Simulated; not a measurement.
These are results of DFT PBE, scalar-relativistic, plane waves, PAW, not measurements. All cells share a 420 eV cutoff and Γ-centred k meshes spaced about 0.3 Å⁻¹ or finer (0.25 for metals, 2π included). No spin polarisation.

All energies are static (0 K, no zero-point motion).

Two forms of Ta₃Si₃N were relaxed alike.

A.

```
CELL_PARAMETERS angstrom
6.85821 0.00000 0.00000
-3.42911 5.93939 0.00000
0.00000 0.00000 2.76896
ATOMIC_POSITIONS crystal
Ta 0.24685 0.00000 0.00000
Ta 0.75315 0.75315 0.00000
Ta 0.00000 0.24685 0.00000
Si 0.00000 0.58701 0.50000
Si 0.58701 0.00000 0.50000
Si 0.41299 0.41299 0.50000
N 0.00000 0.00000 0.50000
```

B.

```
CELL_PARAMETERS angstrom
2.94088 1.69792 3.62196
-2.94088 1.69792 3.62196
0.00000 -3.39584 3.62196
ATOMIC_POSITIONS crystal
Ta 0.84324 0.15676 0.50000
Ta 0.50000 0.84324 0.15676
Ta 0.15676 0.50000 0.84324
Si 0.67551 0.32449 0.00000
Si 0.00000 0.67551 0.32449
Si 0.32449 0.00000 0.67551
N 0.50000 0.50000 0.50000
```

**Question.** Which would you expect to be lower, and how large is the difference?

**Answer.** A is lower, by 35 meV/atom. A has space group P-62m (No. 189), 16.1 Å³/atom and no gap on its mesh; B has space group R32 (No. 155), 15.5 Å³/atom and no gap. Counting Si or Ta atoms around N (for each partner element, those within 1.25 times its shortest distance or 1.15 times the sum of covalent radii, where it is the nearest in units of that sum or under 1.3), A has N 6 and B has N 3. The lower one is the more open, so pressure narrows the difference. Both come from trial cells of a structure search, whose lowest cell (R3m, 14.2 Å³/atom) lies 180 meV/atom below the lower of the two.

These runs have no spin–orbit coupling, which can matter for Ta. Trial moments fell under 0.15 μB along the way in P-62m and R32; another start might hold them. Cells relaxed within their symmetry can be saddle points. Some types were kept out of the candidates beforehand, so the set may lack a known form.

The preference for P-62m probably comes from how tantalum is used. Nitrogen there sits in a trigonal prism of six Ta, the kind of interstitial site common in early transition-metal nitrides and silicides, whereas in R32 it lies in a planar triangle of three. The R32 Ta–N bonds are shorter, as expected for the lower coordination, but this evidently doesn't make up for the rest. P-62m also stacks Ta directly above Ta every 2.76896 Å, close enough for real d–d bonding, while the Ta atoms in R32 are much further apart. The energy difference alone can't separate these two contributions.

Neither form has a Si–N bond, although such bonds are strong; silicon is bound mainly to the metal in both. The ordering therefore compares two metal-rich arrangements and doesn't identify the ground state. R3m is far lower in energy and also denser than either, so moderate compression, though it favours R32 over P-62m, should only increase the lead of R3m over both. Stability against decomposition into binary silicides and nitrides remains untested.

Wall-clock times with 7 atoms in the input, where recorded: PBE single point (4 runs), 17 to 39 s each; PBE cell relaxation (3 runs), 50 s to 1.7 min each. They ran on one thread of Intel Xeon Platinum 8259CL (Skylake/Cascade Lake). Launch command: `dft run input.yaml --threads 1 --pin off --max-ram 2560MiB --backend cpu --events-out ev --progress --plain --runs-dir out`. The times give a sense of scale, and aren't a controlled comparison. The hosts were shared, so the times are rough. The program was a development build.
